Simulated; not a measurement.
**HfSi: from the start to rest**

Aim: in HfSi, a structure type of another compound, with these elements put in, relax cell and atoms, then read levels, charges and fields where it ends.

All numbers below are computed with an electronic-structure code (DFT, r2SCAN, no spin polarisation, plane waves, PAW).

## Step 1: The structure

Cell: a = 3.674 Å, b = 3.674 Å, c = 3.673 Å, α = 60.04°, β = 60.06°, γ = 60.03°. First neighbours, in Å: Hf1: 6 Si at 2.35 to 2.87; Si2: 6 Hf at 2.35 to 2.87.

Coordinates:

```cif
data_structure
_symmetry_space_group_name_H-M 'P 1'
_symmetry_Int_Tables_number 1
_cell_length_a 3.6743
_cell_length_b 3.6738
_cell_length_c 3.6733
_cell_angle_alpha 60.035
_cell_angle_beta 60.064
_cell_angle_gamma 60.027
_cell_volume 35.10
loop_
_atom_site_label
_atom_site_type_symbol
_atom_site_fract_x
_atom_site_fract_y
_atom_site_fract_z
_atom_site_occupancy
Hf1 Hf 0.99450 0.99158 0.97020 1
Si1 Si 0.51802 0.50246 0.54676 1
```

The first density is read from a saved solution for the starting cell.

## Step 2: Relaxing

The input, input.yaml:

```yaml
crystal:
  lattice:
    - [-0.00204751, 2.59730211, 2.59891942]
    - [2.59746445, -0.00123074, 2.59810265]
    - [2.59793016, 2.59695105, -0.00169645]
  atoms:
    - { symbol: Hf, position: [0.994499, 0.991578, 0.970203] }
    - { symbol: Si, position: [0.518023, 0.502456, 0.546761] }
kpoints:
  mp_grid: { grid: [6, 6, 6], shift: [0.0, 0.0, 0.0] }
magnetization:
  spin_polarized: false
scf:
  occupations: { method: fermi_dirac }
  lower_state_search: "off"
hamiltonian:
  pseudopotentials: { kind: paw }
  xc: r2scan
basis:
  ecutwfc: 500
  fft_grid_basis: typed
relax:
  max_steps: 40
  cell: { p_target: 0.0 }
output:
  forces: true
  stress: true
  eigenvalues: true
  bader: true
  populations: true
  elf: true
  write_potential: true
  volumetric_format: npy
  dos:
    e_range: [-12, 8]
    de: 0.05
    projected: { site_lists: { Hf: [Hf], Si: [Si] } }
checkpoint:
  read: saved_state
```

The run is started by

```console
> dft run input.yaml --threads 2 --pin off --max-ram 3584MiB --backend cpu --events-out ev --progress --plain --runs-dir out
```

The log of the run, shortened:

```text
Warning: RAYON_NUM_THREADS=2 ignored (pool sized by the plan → 2); use --threads N
[...]
Pseudopotentials: kind: paw
Pseudopotential: Hf, paw, valence charge 26, recommended cutoff 500 eV (meta_gga), Hf.paw
Pseudopotential: Si, paw, valence charge 4, recommended cutoff 500 eV (meta_gga), Si.paw
Functional definition: r2SCAN
[...]
Crystal: 2 atoms, lattice volume = 35.096 Å³
Basis set: ecut = 500 eV, 893 PW (Γ), exchange–correlation on 108×108×108 points (64 copies of the dense FFT grid, shifted against one another)
Bands: 19, of which v1, the nominal top of the filled ones, is band 15 counted from 1 (14 counted from 0)
Symmetry: 1 space group operations
Space group: P1 (ITA 1), of the structure as read, at distance tolerance 3.3e-5 Å
k-points: 112 of 216 (time reversal used)
[...]
SCF iter   1: F=-16372.395659 eV  HF=-16372.385297 eV  |F-HF|=1.04e-2  |Δ(HF+E_count)|=         —  Δρ=9.48e-4  dr2=2.81e-4  dr2_τ=3.53e-3  ethr=8.85e-7  ⟨swp⟩=3.0  Hψ=15422  notcnv=0
[...]
relax step   1: F+E_penalty+E_count = -16372.39611212 eV  Δ(F+E_penalty+E_count) = +0.000e0 eV  max|allowed force component| = 3.469e0 eV/Å  Δτ_max = 0.0000 Å  P = +20.267 GPa  Ω = 35.096 Å³  (6 SCF iters, dr2 threshold 1.00e-7 eV, accepted)
[...]
relax step   2: F+E_penalty+E_count = -16373.24629138 eV  Δ(F+E_penalty+E_count) = -8.502e-1 eV  max|allowed force component| = 3.477e-1 eV/Å  Δτ_max = 0.1973 Å  P = +6.129 GPa  Ω = 36.533 Å³  energy of the carried Pulay correction = -1.126e-4 eV  (9 SCF iters, dr2 threshold 2.00e-7 eV, accepted)
[...]
relax step   3: F+E_penalty+E_count = -16373.29934583 eV  Δ(F+E_penalty+E_count) = -5.305e-2 eV  max|allowed force component| = 1.596e-1 eV/Å  Δτ_max = 0.0086 Å  P = -1.403 GPa  Ω = 38.652 Å³  energy of the carried Pulay correction = -2.707e-4 eV  (7 SCF iters, dr2 threshold 2.00e-7 eV, accepted)
[...]
SCF iter   7: F=-16373.322588 eV  HF=-16373.322588 eV  |F-HF|=2.61e-8  |Δ(HF+E_count)|=   5.64e-7  Δρ=1.03e-5  dr2=3.34e-8  dr2_τ=1.13e-9  ethr=6.67e-10  ⟨swp⟩=11.6  Hψ=21636  notcnv=0
[...]
```

## Step 3: More of the same log

The log, continued:

```text
  Residual-converged pass: ⟨swp⟩=1.1  Hψ=2582  notcnv=0  max |occ|·‖R‖ = 7.0e-9 eV (tolerance 1.0e-8 eV)  dr2=3.34e-8  dr2_τ=1.13e-9  dr2_onsite=1.15e-9  max |Δocc| = 1.9e-11
relax step   4: F+E_penalty+E_count = -16373.32258841 eV  Δ(F+E_penalty+E_count) = -2.324e-2 eV  max|allowed force component| = 1.059e-1 eV/Å  Δτ_max = 0.0040 Å  P = -0.684 GPa  Ω = 38.372 Å³  energy of the carried Pulay correction = -2.503e-4 eV  (7 SCF iters, dr2 threshold 2.00e-7 eV, accepted)
Crystal: 2 atoms, lattice volume = 38.172 Å³
Basis set: ecut = 500 eV, 941 PW (Γ), exchange–correlation on 108×108×108 points (64 copies of the dense FFT grid, shifted against one another)
iter 1 solved again at ethr=1.02e-5 eV; its pass at ethr=3.10e-3 eV (dr2=3.07e-3 eV) is discarded
SCF iter   1: F=-16373.326406 eV  HF=-16373.321110 eV  |F-HF|=5.30e-3  |Δ(HF+E_count)|=         —  Δρ=2.60e-3  dr2=3.14e-3  dr2_τ=8.93e-3  ethr=1.02e-5  ⟨swp⟩=2.0  Hψ=14183  notcnv=0
preconditioner: auto → Kerker (q_TF=auto, 2.621 Å⁻¹)  [metal: Δε(μ)=0.156 eV  Ē_g=12.488 eV  σ=0.100 eV  W_gap=0.36  n_scr=14 (ndim 8)  ℏωp=28.2 eV  f_vac=0.000  D(μ)=0.64/eV (n_scr^D=0)]
SCF iter   2: F=-16373.327309 eV  HF=-16373.327672 eV  |F-HF|=3.64e-4  |Δ(HF+E_count)|=   6.56e-3  Δρ=1.51e-3  dr2=1.08e-3  dr2_τ=2.28e-5  ethr=1.02e-5  ⟨swp⟩=2.0  Hψ=4233  notcnv=0
SCF iter   3: F=-16373.327484 eV  HF=-16373.327479 eV  |F-HF|=5.29e-6  |Δ(HF+E_count)|=   1.94e-4  Δρ=3.71e-4  dr2=6.14e-5  dr2_τ=6.93e-6  ethr=3.60e-6  ⟨swp⟩=2.0  Hψ=2926  notcnv=0
SCF iter   4: F=-16373.327490 eV  HF=-16373.327490 eV  |F-HF|=6.58e-7  |Δ(HF+E_count)|=   1.08e-5  Δρ=1.46e-4  dr2=6.37e-6  dr2_τ=3.79e-7  ethr=2.05e-7  ⟨swp⟩=2.0  Hψ=3643  notcnv=0
SCF iter   5: F=-16373.327492 eV  HF=-16373.327492 eV  |F-HF|=2.67e-8  |Δ(HF+E_count)|=   2.51e-6  Δρ=9.24e-5  dr2=2.57e-6  dr2_τ=1.49e-7  ethr=2.12e-8  ⟨swp⟩=2.0  Hψ=3758  notcnv=0
SCF iter   6: F=-16373.327494 eV  HF=-16373.327493 eV  |F-HF|=2.19e-7  |Δ(HF+E_count)|=   1.39e-6  Δρ=2.96e-5  dr2=2.48e-7  dr2_τ=1.27e-8  ethr=8.58e-9  ⟨swp⟩=2.0  Hψ=3677  notcnv=0
SCF iter   7: F=-16373.327494 eV  HF=-16373.327494 eV  |F-HF|=7.10e-9  |Δ(HF+E_count)|=   2.69e-7  Δρ=5.79e-6  dr2=8.97e-9  dr2_τ=4.19e-10  ethr=6.67e-10  ⟨swp⟩=11.0  Hψ=17680  notcnv=0
SCF 5 converged in 7 iterations: F = -16373.327494 eV  dr2 = 8.97e-9
relax step   5: F+E_penalty+E_count = -16373.32749369 eV  Δ(F+E_penalty+E_count) = -4.905e-3 eV  max|allowed force component| = 2.318e-3 eV/Å  Δτ_max = 0.0066 Å  P = -0.113 GPa  Ω = 38.172 Å³  energy of the carried Pulay correction = -2.357e-4 eV  (7 SCF iters, dr2 threshold 2.00e-7 eV, accepted)
Crystal: 2 atoms, lattice volume = 38.135 Å³
iter 1 solved again at ethr=1.24e-7 eV; its pass at ethr=3.10e-3 eV (dr2=3.72e-5 eV) is discarded
SCF iter   1: F=-16373.327534 eV  HF=-16373.327493 eV  |F-HF|=4.05e-5  |Δ(HF+E_count)|=         —  Δρ=2.80e-4  dr2=3.95e-5  dr2_τ=6.74e-5  ethr=1.24e-7  ⟨swp⟩=2.0  Hψ=12365  notcnv=0
preconditioner: auto → Kerker (q_TF=auto, 2.621 Å⁻¹)  [metal: Δε(μ)=0.189 eV  Ē_g=12.492 eV  σ=0.100 eV  W_gap=0.43  n_scr=14 (ndim 8)  ℏωp=28.2 eV  f_vac=0.000  D(μ)=0.64/eV (n_scr^D=0)]
SCF iter   2: F=-16373.327544 eV  HF=-16373.327549 eV  |F-HF|=4.66e-6  |Δ(HF+E_count)|=   5.58e-5  Δρ=1.61e-4  dr2=1.33e-5  dr2_τ=2.80e-7  ethr=1.24e-7  ⟨swp⟩=2.0  Hψ=3695  notcnv=0
SCF iter   3: F=-16373.327547 eV  HF=-16373.327547 eV  |F-HF|=4.59e-8  |Δ(HF+E_count)|=   2.55e-6  Δρ=4.31e-5  dr2=8.98e-7  dr2_τ=9.02e-8  ethr=4.44e-8  ⟨swp⟩=2.1  Hψ=2688  notcnv=0
SCF iter   4: F=-16373.327547 eV  HF=-16373.327547 eV  |F-HF|=4.83e-8  |Δ(HF+E_count)|=   1.33e-7  Δρ=1.84e-5  dr2=1.04e-7  dr2_τ=8.17e-9  ethr=6.22e-10  ⟨swp⟩=11.2  Hψ=20924  notcnv=0
SCF 6 converged in 4 iterations: F = -16373.327547 eV  dr2 = 1.04e-7
relax step   6: F+E_penalty+E_count = -16373.32754668 eV  Δ(F+E_penalty+E_count) = -5.299e-5 eV  max|allowed force component| = 4.244e-5 eV/Å  Δτ_max = 0.0001 Å  P = +0.005 GPa  Ω = 38.135 Å³  energy of the carried Pulay correction = -2.330e-4 eV  (4 SCF iters, dr2 threshold 1.87e-7 eV, accepted)
Basis set: ecut = 500 eV, 941 PW (Γ), exchange–correlation on 120×120×120 points (64 copies of the dense FFT grid, shifted against one another)
Initial wavefunctions: pseudopotential atomic-orbital guess (no wavefunctions were taken with the density)
iter 1 solved again at ethr=1.40e-8 eV; its pass at ethr=3.10e-3 eV (dr2=4.19e-6 eV) is discarded
SCF iter   1: F=-16373.327787 eV  HF=-16373.327787 eV  |F-HF|=4.49e-7  |Δ(HF+E_count)|=         —  Δρ=5.13e-5  dr2=1.81e-7  dr2_τ=7.01e-7  ethr=1.40e-8  ⟨swp⟩=3.3  Hψ=16778  notcnv=0
preconditioner: auto → Kerker (q_TF=auto, 2.621 Å⁻¹)  [metal: Δε(μ)=0.189 eV  Ē_g=12.493 eV  σ=0.100 eV  W_gap=0.43  n_scr=14 (ndim 8)  ℏωp=28.2 eV  f_vac=0.000  D(μ)=0.64/eV (n_scr^D=0)]
SCF iter   2: F=-16373.327791 eV  HF=-16373.327790 eV  |F-HF|=1.93e-7  |Δ(HF+E_count)|=   3.57e-6  Δρ=2.87e-5  dr2=1.01e-7  dr2_τ=4.46e-8  ethr=6.02e-10  ⟨swp⟩=2.2  Hψ=3849  notcnv=0
SCF iter   3: F=-16373.327791 eV  HF=-16373.327791 eV  |F-HF|=1.07e-7  |Δ(HF+E_count)|=   1.37e-7  Δρ=1.84e-5  dr2=4.30e-8  dr2_τ=1.77e-8  ethr=3.36e-10  ⟨swp⟩=2.0  Hψ=3365  notcnv=0
SCF iter   4: F=-16373.327791 eV  HF=-16373.327791 eV  |F-HF|=3.73e-9  |Δ(HF+E_count)|=   1.16e-7  Δρ=3.65e-6  dr2=4.27e-9  dr2_τ=3.68e-10  ethr=1.43e-10  ⟨swp⟩=2.3  Hψ=3564  notcnv=0
SCF iter   5: F=-16373.327791 eV  HF=-16373.327791 eV  |F-HF|=1.06e-10  |Δ(HF+E_count)|=   4.56e-9  Δρ=5.93e-7  dr2=1.49e-10  dr2_τ=1.57e-11  ethr=1.42e-11  ⟨swp⟩=2.1  Hψ=2720  notcnv=0
SCF iter   6: F=-16373.327791 eV  HF=-16373.327791 eV  |F-HF|=9.09e-12  |Δ(HF+E_count)|=  1.36e-10  Δρ=1.33e-7  dr2=4.67e-12  dr2_τ=3.52e-13  ethr=1.00e-12  ⟨swp⟩=4.2  Hψ=11170  notcnv=0
SCF 7 converged in 6 iterations: F = -16373.327791 eV  dr2 = 4.67e-12
relax step   7: F+E_penalty+E_count = -16373.32779063 eV  Δ(F+E_penalty+E_count) = -2.439e-4 eV  max|allowed force component| = 4.492e-5 eV/Å  Δτ_max = 0.0000 Å  P = +0.008 GPa  Ω = 38.135 Å³  stress off target by 1.85e-2 GPa  SCF on the basis re-selected at this cell (its energy is not comparable with the rows above)  (6 SCF iters)
basis re-selected at this cell: Δ(F+E_penalty+E_count) = -2.439e-4 eV, ΔP = +0.003 GPa vs the last step (what re-selecting the basis moved, of the pressure what is left beyond the Pulay correction that the steps carried, after the strain that the cell walked since its last selection, with what the two solves' SCF thresholds leave and, on support functions, any second-order correction that the steps lacked; it is no measure of the basis error at this ecutwfc). The dense FFT grid was sized anew with the basis: this SCF ran on 30×30×30 points, the steps before it on 27×27×27, so part of this shift can come from that change (see relax.cell in the input reference). This SCF's stress stands 1.85e-2 GPa from its target on what of the cell is left free (relax.cell.stress_tol is 5.00e-2 GPa) and its largest allowed force component is 4.49e-5 eV/Å (relax.f_tol is 1.00e-2 eV/Å): within both
SCF converged after 6 iterations
Free energy (F): -16373.327791 eV
Harris-Foulkes:  -16373.327791 eV  (|F-HF|=9.09e-12)
Internal energy: -16373.307509 eV  (E = F + TS)
E sigma→0 (E₀):  -16373.317650 eV
Entropy (-TS):   -0.020282 eV (-10.141 meV/atom)
Fermi energy:    15.073775 eV
--- Per-component energies (eV) ---
  E_band       = -68.396370
  E_kinetic    = 464.071681
  E_local      = -6052.593346  (includes V_loc(G=0)·N_el)
  E_nonlocal   = -1223.165342
  E_hartree    = 2824.412756
  E_xc         = -335.089794
  E_vxc        = -343.358673  (∫ρ·V_xc dr)
  E_paw        = -7470.518662  (= ΣΔE_a)
  E_vpaw       = 1421.450418  (= ΣTr[D̂ρ^β])
  E_aug_tail   = 0.000003  (compensation charges beyond the density's cutoff)
  E_vtau       = 16.373421  (kinetic-family band-sum trace: ∫τ·v_τ [+ j·A + Jᵃ·Aᵃ] dr)
  E_ewald      = -4580.669895
  E_core_change = 0.245089  (= ΣΔE_core)
  E_smearing   = -0.020282  (= −TS)
  E_closure    = -0.000000  (closes the sum)
  Σ components = -16373.327791   (vs F -16373.327791, Δ=0.00e0)
--- Forces (eV/Å), atoms counted from 1 ---
  atom   1  Hf     0.00001958     0.00004483    -0.00002905
  atom   2  Si    -0.00002007    -0.00004501     0.00002984
  max |Σ_I F_I| component: 7.86e-7 eV/Å
--- Stress (GPa, compression-positive) ---
        0.008886      -0.005943      -0.001991
       -0.005943       0.013449       0.003606
       -0.001991       0.003606       0.001190
  P = ⅓ Tr σ = 0.0078 GPa (0.078 kbar)
--- Band table (eV; the first three rows and the last of 112) ---
  k-point 0: bands = ["-48.6784", "-16.6474", "-16.6474", "-16.6473", "2.8474", "2.8556", "2.8556", "2.8556", "2.8784", "2.8784", "2.8784", "4.2431", "15.4392", "15.4401", "15.4433", "16.0164", "16.0167", "17.5951", "17.5961"]
  k-point 1: bands = ["-48.6770", "-16.6906", "-16.6528", "-16.6526", "2.8494", "2.8519", "2.8601", "2.8601", "2.8739", "2.8739", "2.8786", "4.7796", "13.9122", "14.4911", "14.4933", "16.0571", "16.0592", "17.6393", "19.6478"]
  k-point 2: bands = ["-48.6740", "-16.7755", "-16.6634", "-16.6633", "2.8437", "2.8569", "2.8634", "2.8635", "2.8710", "2.8710", "2.8791", "6.2508", "11.2952", "13.2538", "13.2562", "17.4205", "17.4228", "18.0204", "22.2659"]
  k-point 111: bands = ["-48.6725", "-16.8173", "-16.6687", "-16.6686", "2.8408", "2.8595", "2.8595", "2.8600", "2.8754", "2.8754", "2.8793", "7.8377", "9.3179", "12.8213", "12.8241", "18.6117", "18.6145", "19.1656", "19.8526"]
--- Relaxed structure (6 steps of the walk, 6 accepted, 1 SCFs on fresh bases) ---
  F+E_penalty+E_count = -16373.32779063 eV   max|allowed force component| = 4.492e-5 eV/Å   (the final SCF, on the basis selected at the relaxed cell)
  cell:  # Å, volume = 38.1348 Å³
    - [0.0005447104248223972, 2.671227542453103, 2.671396333798092]
    - [2.6716753053592477, 0.00016000736867765648, 2.671781131193257]
    - [2.671945306814409, 2.6718828781089843, -0.00010996945685856434]
  atoms:
    - { symbol: Hf, position: [1.0062610413263404, 0.9970174942826184, 1.0084811457338674] }
    - { symbol: Si, position: [0.5062609586736598, 0.49701650571738154, 0.5084828542661335] }
--- Löwdin populations: 2 sites ---
  site symbol       q [e]
     0     Hf     25.5774
     1     Si      4.3596
  spilling = 0.002100 (of n_electrons = 30.000000)
--- Bader charges: 2 sites ---
  site symbol  charge [e]  shift [e]
     0     Hf      1.5227     0.0014
     1     Si     -1.5227     0.0014
  estimated error of the sums over rays = 6.7e-4 e
```

Wall time 82 s (2 threads of Arm Neoverse V2, shared host); peak memory 0.54 GiB.

Step by step:

```
step  energy from step 1 (eV/cell)  largest force component (eV/Å)  pressure (GPa)  volume (Å³)
   1                        0.0000                          3.4691           20.27        35.10
   2                       -0.8502                          0.3477            6.13        36.53
   3                       -0.9032                          0.1596           -1.40        38.65
   4                       -0.9265                          0.1059           -0.68        38.37
   5                       -0.9314                          0.0023           -0.11        38.17
   6                       -0.9314                          0.0000            0.01        38.13
   7                       -0.9317                          0.0000            0.01        38.13
```

Step 1 is the start. Step 7 repeats the geometry before on a plane-wave basis chosen anew for that cell, so the energy can jump there without any move; the table keeps such jumps.

| input's cell | before | after | change |
| --- | --- | --- | --- |
| a (Å) | 3.674 | 3.778 | +2.8 % |
| b (Å) | 3.674 | 3.778 | +2.8 % |
| c (Å) | 3.673 | 3.779 | +2.9 % |
| α (°) | 60.04 | 60.00 | -0.04° |
| β (°) | 60.06 | 60.00 | -0.07° |
| γ (°) | 60.03 | 59.99 | -0.04° |
| volume (Å³/atom) | 17.55 | 19.07 | +8.7 % |

The largest move, 0.18 Å, apart from the change of the cell, is shared by several atoms, Hf1 among them.

## Step 4: States by energy

States per cell by energy window, from dos.tsv and pdos.tsv (tetrahedra; eV from the Fermi level):

```
from    to  total  Hf s  Hf d  Si s  Si p
-4.5  -4.0   0.57  0.06  0.18  0.03  0.29
-4.0  -3.5   0.60  0.04  0.17  0.02  0.34
-3.5  -3.0   0.29  0.01  0.09  0.02  0.16
-3.0  -2.5   0.77  0.00  0.34  0.01  0.39
-2.5  -2.0   0.97  0.01  0.52  0.01  0.41
-2.0  -1.5   1.40  0.01  0.75  0.01  0.61
-1.5  -1.0   0.60  0.00  0.32  0.00  0.26
-1.0  -0.5   0.37  0.00  0.20  0.00  0.16
-0.5   0.0   0.16  0.00  0.09  0.00  0.07
 0.0   0.5   0.16  0.00  0.07  0.00  0.08
 0.5   1.0   0.36  0.01  0.23  0.01  0.10
 1.0   1.5   0.46  0.02  0.34  0.01  0.08
 1.5   2.0   0.67  0.04  0.49  0.01  0.09
```

The bands computed are complete only to about 2.5 eV above the Fermi level.

## Step 5: Atomic charges

By element, from the tables in the log (a charge is positive for electrons lost): Löwdin charges also hold the electrons that the projection spills.

```
element  atoms  Bader charge (e)  Bader volume (Å³)  Löwdin charge (e)
     Hf      1             +1.52               14.6              +0.42
     Si      1             -1.52               23.5              -0.36
```

## Step 6: Fields in real space

Maps in the plane spanned by a and b at height 0.008 along c (axes of the input's cell), one cell: a runs left to right (11 points from zero), b bottom to top (11 points), 60° apart. These are the smooth PAW fields, not the true ones near the nuclei.

Valence density. Ten steps from '0' (0.15 e/Å³) to '9' (35.40 e/Å³), finer at the low end (step k begins (100^(k/10) - 1)/99 of the way up):
```
89630000026
56530000002
13310000000
00000000000
00000000000
00000000000
00000000000
10000000122
53000000256
86300000268
99510000158
```

ELF. Ten even steps from '0' (0.09) to '9' (0.84):
```
99940132039
89840144103
13410145410
00000145542
32112234443
33444332112
02455420000
10145410133
84014410389
99402320399
89810230189
```

Atoms within 0.2 Å of the plane, in fractions of a and b: Hf at (0.01, 1.00).

Scans along the contacts give these minima of the density:

```
contact  length (Å)  minimum at (fraction)  density (e/Å³)  ELF
Hf1–Si2       2.671             none clear               –    –
```

```
fraction  Hf1–Si2
     0.2     10.5
     0.3     2.48
     0.4     0.58
     0.5    0.352
     0.6    0.394
     0.7    0.443
     0.8     0.31
```

(Smooth valence density in e/Å³ at fractions of each contact.)

## Step 7: What came out

| quantity | value |
| --- | --- |
| moves | 5 |
| energy gained | 465.7 meV/atom |
| largest move | 0.18 Å (Hf1) |
| space group (0.01 Å), before / after | P1 / Fm-3m |
| cell | a = 3.778 Å, b = 3.778 Å, c = 3.779 Å, α = 60.00°, β = 60.00°, γ = 59.99° |
| volume | 19.07 Å³/atom (+8.7 %) |
| pressure at the end | 0.01 GPa |
| formation energy (elements from separate runs) | -0.59 eV/atom |
| character | metal |
| density of states, mean within 0.25 eV of the Fermi level | 0.2 per eV per cell |
| Bader charges | Hf +1.52, Si -1.52 e |

In words: The volume grew by 8.7 %, and the largest move of an atom is 0.18 Å apart from the change of the cell; the energy fell by 465.7 meV per atom. Within 0.01 Å the space group went from P1 to Fm-3m. It is a metal; within 0.25 eV of the Fermi level the density of states averages 0.2 per eV per cell, mostly Hf d (49 %) and Si p (45 %). Against the elements' reference phases (Hf hcp, Si diamond; separate runs with the same functional) the formation energy is -0.59 eV per atom, which says nothing yet of rival compounds. By Bader's partition Hf gives up most (+1.52 e) and Si takes most (-1.52 e).

Caveats: the k mesh is coarse for a cell without a gap.
